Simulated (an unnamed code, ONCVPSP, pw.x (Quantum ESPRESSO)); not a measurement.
# Equation-of-state test of one ONCV potential (Zr (Z = 40))

```
Element                 : Zr (Z = 40)
Generator               : ONCVPSP 4.0.1.1 (patched build)
Type                    : optimised norm-conserving Vanderbilt (ONCV)
Functional              : PBE
Relativity              : scalar-relativistic
Frozen core             : [Ar] 3d10
Valence charge          : 12
Reference configuration : 4s2 4p6 4d2 5s2
Partial waves           : 4s+5s: rc 2.05 bohr, ncon 4, nbas 9, qcut 4.4 1/bohr, 3 projectors, debl 2 Ha; 4p: rc 1.45 bohr, ncon 3, nbas 6, qcut 6.2 1/bohr, 2 projectors, debl 4 Ha; 4d: rc 3.05 bohr, ncon 4, nbas 9, qcut 4.5 1/bohr, 2 projectors, debl 0.9 Ha; f scattering state at 0.15 Ha: rc 2.90 bohr, ncon 3, nbas 6, qcut 4.4 1/bohr, 1 projector
Local potential         : polynomial inside 1.35 bohr (lpopt 3, dvloc0 0 Ha)
Core correction         : Teter function, fcfact 2.75, rcfact 1.44
```

Crystal test: bcc Zr in pw.x 7.5, no spin, 13³ k-points, Fermi–Dirac smearing 0.01 Ry, cutoffs 120/480 Ry. The reference is all-electron LAPW (unnamed code) with the same functional, mesh and smearing; V0 and B0 come from Birch–Murnaghan fits to the pressures at five volumes. Errors are pseudo minus all-electron; Δ is the rms difference of the E(V) curves that follow from these fits, minima aligned, over ±6 % about the mean V0. Mesh and smearing are coarse, so the numbers serve the comparison and aren't converged zero-temperature values; the lattice is a test structure that the element need not adopt.

| V (Å³/atom) | P all-electron (GPa) | P pseudo (GPa) |
| --- | --- | --- |
| 21.920 | 4.41 | 3.53 |
| 22.497 | 1.91 | 1.17 |
| 23.074 | -0.34 | -0.96 |
| 23.651 | -2.37 | -2.88 |
| 24.228 | -4.19 | -4.61 |

All-electron: a0 = 3.582 Å (V0 = 22.98 Å³/atom), B0 = 86.4 GPa.

Pseudopotential: mean pressure error (GPa): -0.64; a0 (Å): 3.573; a0 error (%): -0.26; B0 error (%): -3.0; Δ (meV/atom): 3.4. Atomic configuration tests: 1 of 4 tests not solved or not reliable.

Task: At the middle volume, how do free energy and pressure move when the wave cutoff is lowered (ecutrho kept at four times it)?

Result:

```tsv
cutoff (Ry)	shift of F (meV/atom)	shift of P (GPa)
54	+46.2	-0.19
72	+26.2	+0.00
96	+15.6	-0.35
```

The run at the middle volume (84 k-points, 6 iterations) took about 1.8 min on one core of a shared host (Neoverse-N1, 64 threads, 124 GiB, load 46).
